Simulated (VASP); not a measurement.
# CsPbBr3 (Pm-3m) in VASP: further runs

Runs on CsPbBr3. Level: LDA. Tasks: single point, relaxation of cell and atoms.

Everything below comes from runs of VASP 6.6.1. Logs are shortened: lines on timing, memory, paths and dates and some standing lists are left out, and cuts for length are marked.

### 1 The crystal as given

The structure is cubic, space group Pm-3m (No. 221). The conventional cell has a = 5.770 Å, b = 5.770 Å, c = 5.770 Å, α = 90.00°, β = 90.00°, γ = 90.00°. Cs (site symmetry m-3m) has 12 Br at 4.08 Å as nearest neighbours. Around Pb (site symmetry m-3m) lie 6 Br at 2.89 Å. Br (site symmetry 4/mmm) is surrounded by 2 Pb at 2.89 Å.

The cell was built by a generator and needn't be a form met in nature.

### 2 Single point, LDA

Input file INCAR:

```
SYSTEM = CsPbBr3
ALGO = Fast
EDIFF = 1E-6
ENCUT = 520
GGA = CA
ISIF = 2
ISMEAR = 0
LASPH = .True.
LCHARG = .False.
LREAL = .False.
LWAVE = .False.
NBANDS = 30
NELM = 80
PREC = Accurate
SIGMA = 0.01
```

Input file KPOINTS:

```
k-points
0
Gamma
  6 6 6
  0 0 0
```

Input file POSCAR:

```
CsPbBr3
1.0
    5.7701959492      0.0000000000      0.0000000000
    0.0000000000      5.7701959492      0.0000000000
    0.0000000000      0.0000000000      5.7701959492
Cs Pb Br
1 1 3
Direct
    0.5000000000      0.5000000000      0.5000000000
    0.0000000000      0.0000000000      0.0000000000
    0.5000000000      0.0000000000      0.0000000000
    0.0000000000      0.5000000000      0.0000000000
    0.0000000000      0.0000000000      0.5000000000
```

Potentials or basis: VASP PAW LDA potentials, release 64 (Cs_sv, Pb_d, Br).

Command:

```console
> cat potpaw_LDA.64/Cs_sv/POTCAR potpaw_LDA.64/Pb_d/POTCAR potpaw_LDA.64/Br/POTCAR > POTCAR
> mpirun -np 1 vasp_std > vasp.out
```

OUTCAR:

```text
SYSTEM = CsPbBr3
   EDIFF = 1E-6
   ENCUT = 520
   GGA = CA
   ISIF = 2
   ISMEAR = 0
   LASPH = .True.
   LREAL = .False.
   NELM = 80
   PREC = Accurate

 ion  position               nearest neighbor table
   1  0.500  0.500  0.500-
   2  0.000  0.000  0.000-   3 2.89   4 2.89   5 2.89   5 2.89   4 2.89   3 2.89
   3  0.500  0.000  0.000-   2 2.89   2 2.89
   4  0.000  0.500  0.000-   2 2.89   2 2.89
   5  0.000  0.000  0.500-   2 2.89   2 2.89

  LATTYP: Found a simple cubic cell.
 ALAT       =     5.7701959492

  Lattice vectors:

 A1 = (   5.7701959492,   0.0000000000,   0.0000000000)
 A2 = (   0.0000000000,   5.7701959492,   0.0000000000)
 A3 = (   0.0000000000,   0.0000000000,   5.7701959492)

Analysis of symmetry for initial positions (statically):
=====================================================================
 Subroutine PRICEL returns:
 Original cell was already a primitive cell.

 Routine SETGRP: Setting up the symmetry group for a
 simple cubic supercell.

 Subroutine GETGRP returns: Found 48 space group operations
 (whereof 48 operations were pure point group operations)
 out of a pool of 48 trial point group operations.

The static configuration has the point symmetry O_h .

Analysis of symmetry for dynamics (positions and initial velocities):
=====================================================================
 Subroutine PRICEL returns:
 Original cell was already a primitive cell.

 Routine SETGRP: Setting up the symmetry group for a
 simple cubic supercell.

 Subroutine GETGRP returns: Found 48 space group operations
 (whereof 48 operations were pure point group operations)
 out of a pool of 48 trial point group operations.

The dynamic configuration has the point symmetry O_h .

 Subroutine INISYM returns: Found 48 space group operations
 (whereof 48 operations are pure point group operations),
 and found     1 'primitive' translations

----------------------------------------------------------------------------------------

                                     Primitive cell

  volume of cell :     192.1196

  direct lattice vectors                    reciprocal lattice vectors
     5.770195949  0.000000000  0.000000000     0.173304340  0.000000000  0.000000000
     0.000000000  5.770195949  0.000000000     0.000000000  0.173304340  0.000000000
     0.000000000  0.000000000  5.770195949     0.000000000  0.000000000  0.173304340

[... 85 lines left out ...]
   LREAL  =      F    real-space projection
   EDIFFG = 0.1E-04   stopping-criterion for IOM
   NSW    =      0    number of steps for IOM
   IBRION =     -1    ionic relax: 0-MD 1-quasi-New 2-CG
   NFREE  =      0    steps in history (QN), initial steepest desc. (CG)
   ISIF   =      2    stress and relaxation
   ISYM   =      2    0-nonsym 1-usesym 2-fastsym
   POTIM  = 0.5000    time-step for ionic-motion
   TEBEG  =    0.0;   TEEND  =   0.0 temperature during run
   PSTRESS=    0.0 pullay stress
   NELECT =      44.0000    total number of electrons
   NUPDOWN=      -1.0000    fix difference up-down
   EMIN   =  10.00;   EMAX   =-10.00  energy-range for DOS
   EFERMI =   0.00;   METHOD = LEGACY
   ISMEAR =     0;   SIGMA  =   0.01  broadening in eV -4-tet -1-fermi 0-gaus
   EFERMI_NEDOS =   21; number of points for ismear=-14 and -15
   IALGO  =     68    algorithm
   IMIX   =      4    mixing-type and parameters
     AMIX     =   0.40;   BMIX     =  1.00
     AMIX_MAG =   1.60;   BMIX_MAG =  1.00
  volume/ion in A,a.u.               =      38.42       259.30
  Fermi-wavevector in a.u.,A,eV,Ry     =   1.001617  1.892782 13.649872  1.003237
  Thomas-Fermi vector in A             =   2.134051
   LORBIT       =      0    0 simple, 1 ext, 2 COOP (PROOUT), +10 PAW based schemes
   GGA     = CA    functional components
   LHFCALC =     F    Hartree Fock is set to
   AEXX    =    0.0000 exact exchange contribution
   IVDW    =     0    specifies the selected vdW correction
   LEPSILON=     F    determine dielectric tensor
   LRPA    =     F    only Hartree local field effects (RPA)
 non-spin polarized calculation
 RMM-DIIS sequential band-by-band and
 Gauss-broadening in eV      SIGMA  =   0.01
  energy-cutoff  :      520.00
  volume of cell :      192.12
 maximum number of plane-waves:      5232
 NGX is ok and might be reduce to    48
   NGX = 21   NGY = 21   NGZ = 21

 number of electron      44.0000013 magnetization

 Free energy of the ion-electron system (eV)
  ---------------------------------------------------
  ext. energy  EPLUGINS =         0.00000000
  ---------------------------------------------------
  free energy    TOTEN  =       -17.84504294 eV

  energy without entropy =      -17.84504294  energy(sigma->0) =      -17.84504294

 E-fermi :   1.9002     XC(G=0):  -8.2711

 val. band max:        1.7873853338   @ k =   0.5000   0.5000   0.5000
 cond. band min:       2.9208097558   @ k =   0.5000   0.5000   0.5000
 fundamental gap:      1.1334244220
 Fermi energy:         1.9002120135

 k-point     1 :       0.0000    0.0000    0.0000
  band No.  band energies     occupation
      1     -19.8544      2.00000
      2     -15.3157      2.00000
      3     -15.3157      2.00000
      4     -15.0825      2.00000
      5     -15.0825      2.00000
      6     -15.0825      2.00000
[... 649 lines left out ...]
     29       6.5134      0.00000
     30       7.8222      0.00000

------------------------ aborting loop because EDIFF is reached ----------------------------------------

  FORCE on cell =-STRESS in cart. coord.  units (eV):
  Direction    XX          YY          ZZ          XY          YZ          ZX
  --------------------------------------------------------------------------------------
  -------------------------------------------------------------------------------------
  Total        0.0638677      0.0638677      0.0638677      0.0000000     -0.0000000     -0.0000000
  in kB        0.5326234      0.5326234      0.5326234      0.0000000     -0.0000000     -0.0000000
  external PRESSURE =       0.5326234 kB  Pullay stress =       0.0000000 kB

 VOLUME and BASIS-vectors are now :
 -----------------------------------------------------------------------------
  energy-cutoff  :      520.00
  volume of cell :      192.12
      direct lattice vectors                 reciprocal lattice vectors
     5.770195949  0.000000000  0.000000000     0.173304340  0.000000000  0.000000000
     0.000000000  5.770195949  0.000000000     0.000000000  0.173304340  0.000000000
     0.000000000  0.000000000  5.770195949     0.000000000  0.000000000  0.173304340

 POSITION                                       TOTAL-FORCE (eV/Angst)
 -----------------------------------------------------------------------------------
      2.88510      2.88510      2.88510         0.000000      0.000000      0.000000
      0.00000      0.00000      0.00000         0.000000      0.000000      0.000000
      2.88510      0.00000      0.00000         0.000000      0.000000      0.000000
      0.00000      2.88510      0.00000         0.000000      0.000000      0.000000
      0.00000      0.00000      2.88510         0.000000      0.000000      0.000000
 -----------------------------------------------------------------------------------
    total drift:                               -0.000000     -0.000000      0.000000

  FREE ENERGIE OF THE ION-ELECTRON SYSTEM (eV)
  ---------------------------------------------------
  free  energy   TOTEN  =       -17.8450429399 eV

  energy  without entropy=      -17.8450429399  energy(sigma->0) =      -17.84504294
```

OSZICAR:

```text
N       E                     dE             d eps       ncg     rms          rms(c)
DAV:   1     0.388918742461E+03    0.38892E+03   -0.18399E+04  1200   0.128E+03
DAV:   2     0.280617336569E+02   -0.36086E+03   -0.34378E+03  1404   0.303E+02
DAV:   3    -0.167426013993E+02   -0.44804E+02   -0.44500E+02  1522   0.118E+02
DAV:   4    -0.182854212291E+02   -0.15428E+01   -0.15394E+01  1486   0.272E+01
DAV:   5    -0.183342568903E+02   -0.48836E-01   -0.48826E-01  1516   0.442E+00    0.470E+00
RMM:   6    -0.178961973965E+02    0.43806E+00   -0.59178E-01  1451   0.331E+00    0.271E+00
RMM:   7    -0.178523467959E+02    0.43851E-01   -0.61398E-01  1582   0.270E+00    0.973E-01
RMM:   8    -0.178479884596E+02    0.43583E-02   -0.81219E-02  1548   0.231E+00    0.218E-01
RMM:   9    -0.178448528204E+02    0.31356E-02   -0.22276E-02  1775   0.104E+00    0.690E-02
RMM:  10    -0.178450275113E+02   -0.17469E-03   -0.31923E-03  1704   0.327E-01    0.488E-02
RMM:  11    -0.178450338005E+02   -0.62891E-05   -0.53721E-04  1615   0.126E-01    0.111E-02
RMM:  12    -0.178450409183E+02   -0.71178E-05   -0.11233E-04  1855   0.693E-02    0.712E-03
RMM:  13    -0.178450425250E+02   -0.16067E-05   -0.20137E-05  1641   0.265E-02    0.393E-03
RMM:  14    -0.178450429399E+02   -0.41492E-06   -0.55479E-06  1288   0.148E-02
   1 F= -.17845043E+02 E0= -.17845043E+02  d E =-.135486E-59
```

stdout:

```text
POSCAR found type information on POSCAR CsPbBr
 POSCAR found :  3 types and       5 ions
 scaLAPACK will be used
 LDA part: xc-table for (Slater(with rela. corr.)+CA(PZ))
 , standard interpolation
 POSCAR, INCAR and KPOINTS ok, starting setup
 FFT: planning ... GRIDC
 FFT: planning ... GRID_SOFT
 FFT: planning ... GRID
 WAVECAR not read
 entering main loop
```

Run time: 87 s. Hardware: 1 thread of AMD EPYC 9R45 (Zen 5), shared host; peak memory 0.29 GiB.

Results:

* Free energy: -17.8450 eV
* Pressure: 0.1 GPa
* Band gap on the k mesh: 1.13 eV, direct

Caveat: spin-orbit coupling is left out, which as a rule narrows the gap of such compounds by several tenths of an eV.

### 3 Relaxation of cell and atoms, LDA

This run uses another cell than the first one, of 40.45 Å³/atom, 1.053 times its volume.

Input file INCAR:

```
PREC = Accurate
ENCUT = 600
EDIFF = 1E-6
ISMEAR = 0
SIGMA = 0.01
LREAL = F
LASPH = T
NELM = 100
ALGO = Normal
ISIF = 3
LWAVE = F
LCHARG = F
IBRION = 2
NSW = 80
EDIFFG = -0.005
```

Input file KPOINTS:

```
Automatic mesh
0
Gamma
  6 6 6
```

Edit POSCAR of step 2 so:

```diff
@@ -2,5 +2,5 @@
 1.0
-    5.7701959492      0.0000000000      0.0000000000
-    0.0000000000      5.7701959492      0.0000000000
-    0.0000000000      0.0000000000      5.7701959492
+    5.8700000000      0.0000000000      0.0000000000
+    0.0000000000      5.8700000000      0.0000000000
+    0.0000000000      0.0000000000      5.8700000000
 Cs Pb Br
```

Potentials or basis: VASP PAW LDA potentials, release 64 (Cs_sv, Pb_d, Br).

Command:

```console
> cat potpaw_LDA.64/Cs_sv/POTCAR potpaw_LDA.64/Pb_d/POTCAR potpaw_LDA.64/Br/POTCAR > POTCAR
> mpirun -np 1 vasp_std > vasp.out
```

It took 2.5 min on 1 thread of AMD EPYC 9R45 (Zen 5), shared host; peak memory 0.32 GiB.

The run converged. Its results:

* Free energy: -17.8456 eV
* Relaxed volume: 38.55 Å³/atom
* Relaxed cell: a = 5.776 Å, b = 5.776 Å, c = 5.776 Å, α = 90.00°, β = 90.00°, γ = 90.00°
* Space group after relaxing (to 0.05 Å): Pm-3m (No. 221)
* Energy gained by relaxing: 7.0 meV/atom
* Ionic steps: 3
* Pressure after relaxing: 0.0 GPa
* Band gap on the k mesh: 1.15 eV, direct

Step by step:
```tsv
step	energy change (eV)	largest force (eV/Å)	pressure (GPa)	volume (Å³)
1	0.0000	0.0000	-1.11	202.26
2	-0.0338	0.0000	-0.20	194.19
3	-0.0348	0.0000	-0.02	192.73
```

Final structure:
```cif
data_structure
_symmetry_space_group_name_H-M 'P 1'
_symmetry_Int_Tables_number 1
_cell_length_a 5.7763
_cell_length_b 5.7763
_cell_length_c 5.7763
_cell_angle_alpha 90.000
_cell_angle_beta 90.000
_cell_angle_gamma 90.000
_cell_volume 192.73
loop_
_atom_site_label
_atom_site_type_symbol
_atom_site_fract_x
_atom_site_fract_y
_atom_site_fract_z
_atom_site_occupancy
Cs1 Cs 0.50000 0.50000 0.50000 1
Pb1 Pb 0.00000 0.00000 0.00000 1
Br1 Br 0.50000 0.00000 0.00000 1
Br2 Br 0.00000 0.50000 0.00000 1
Br3 Br 0.00000 0.00000 0.50000 1
```

Levels at points of the mesh, in eV from the valence-band top:
| k point | band 20 | band 21 | band 22 | band 23 | band 24 | band 25 |
| --- | --- | --- | --- | --- | --- | --- |
| (0.00, 0.00, 0.00) | -2.37 | -2.37 | -2.37 | 2.41 | 3.50 | 3.50 |
| (0.50, 0.00, 0.00) | -2.50 | -2.50 | -1.61 | 2.33 | 3.96 | 4.55 |
| (0.50, 0.50, 0.00) | -2.57 | -1.98 | -0.79 | 1.78 | 1.78 | 4.66 |
| (0.50, 0.50, 0.50) | -1.96 | -1.96 | 0.00 | 1.15 | 1.15 | 1.15 |

Caveat: spin-orbit coupling is left out, which as a rule narrows the gap of such compounds by several tenths of an eV. A k mesh can miss the band edges.
